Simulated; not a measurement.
Below is a relaxed structure of Al₃GaN₄. The cell was found from a structure generator's guess, not taken from experiment.

Level of theory: DFT PBE, scalar-relativistic, plane waves, PAW. Cutoff 420 eV, Γ-centred mesh, Gaussian smearing, no spin polarisation.

```
Al Ga N
1.0
    -2.21962    2.21962    4.43738
     2.21962   -2.21962    4.43738
     2.21962    2.21962   -4.43738
Al Ga N
3 1 4
Direct
  0.75000 0.25000 0.50000
  0.25000 0.75000 0.50000
  0.50000 0.50000 0.00000
  0.00000 0.00000 0.00000
  0.61508 0.12893 0.00000
  0.12893 0.61508 0.00000
  0.87107 0.87107 0.48615
  0.38492 0.38492 0.51385
```

Energies over the elements count from the elements' standard structures at the same level (N₂ as a molecule), with no fitted energy shifts.

Problem. Find its symmetry and describe it.

Solution. I-42m (No. 121), with Al and Ga ordered on zinc blende sites. Conventional cell: a = 4.439 Å, c = 8.875 Å. Around Al on a site of symmetry -4 lie 4 N at 1.91 Å; around Al on a site of symmetry -42m lie 4 N at 1.90 Å; Ga is surrounded by 4 N at 1.97 Å; N has 3 Al at 1.90–1.91 Å and 1 Ga at 1.97 Å.

Problem. How far does it lie from the elements in energy?

Solution. −1.120 eV/atom. It lies below the elements, which doesn't yet make it stable against other compounds or structures.

Problem. Is it a metal?

Solution. No, the gap on the 8×8×8 mesh is 3.30 eV.

The last run used an 8×8×8 mesh for its 8-atom cell and Gaussian smearing of 0.02 eV. Kohn–Sham gaps at this level usually fall short of measured ones. Symmetry constrained the relaxation, so the result can be a saddle point.

Wall times with 8 atoms in the input, where recorded: PBE single point, 7.2 s; PBE cell relaxation (2 runs), 65 to 70 s each. They ran on one thread of Intel Xeon at 2.7 GHz. Launch command: `dft run input.yaml --threads 1 --pin off --max-ram 2560MiB --backend cpu --events-out ev --progress --plain --runs-dir out`. This isn't a like-for-like benchmark. The hosts were shared, so the times are rough. The program was a development build.
